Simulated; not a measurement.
Theory: DFT PBE, scalar-relativistic, plane waves, PAW. Settings: cutoff 420 eV, Γ-centred meshes spaced at most about 0.3 Å⁻¹, and about 0.25 Å⁻¹ or finer for metals (2π included), Gaussian smearing. No spin polarisation.

Temperature and zero-point effects are left out.

Question: Order these relaxed structures of Ta₃BN₃ by energy, lowest first, with the energy over the lowest of them.
1.

```xyz
7
Lattice="4.3523 0.0000 0.0000 0.0000 4.3523 0.0000 0.0000 0.0000 4.3523" Properties=species:S:1:pos:R:3 pbc="T T T"
Ta    2.1762    0.0000    0.0000
Ta    0.0000    2.1762    0.0000
Ta    0.0000    0.0000    2.1762
B     0.0000    0.0000    0.0000
N     0.0000    2.1762    2.1762
N     2.1762    0.0000    2.1762
N     2.1762    2.1762    0.0000
```

2.

```xyz
7
Lattice="-2.1836 2.1836 4.3284 2.1836 -2.1836 4.3284 2.1836 2.1836 -4.3284" Properties=species:S:1:pos:R:3 pbc="T T T"
Ta    0.0000    2.1836    0.9915
Ta    2.1836    0.0000    0.9915
Ta    0.0000    0.0000    7.4413
B     0.0000    0.0000    5.2101
N     0.0000    2.1836    3.1226
N     2.1836    0.0000    3.1226
N     0.0000    0.0000    0.9415
```

Answer: 1 (0 meV/atom), 2 (81 meV/atom). Forms: cell 1 Pm-3m; cell 2 I4mm. Counting B or N atoms around Ta (for each partner element, those within 1.25 times its shortest distance or 1.15 times the sum of covalent radii, where it is the nearest in units of that sum or under 1.3): cell 1 has Ta 6; cell 2 has Ta 6. Both come from invented guesses.

These runs have no spin–orbit coupling, which can matter for Ta. A magnetic state wasn't ruled out in cells without spin, among them Pm-3m, I4mm. Cells relaxed within their symmetry can be saddle points. Some candidate types were left out of the draw beforehand, so a known form may be missing.
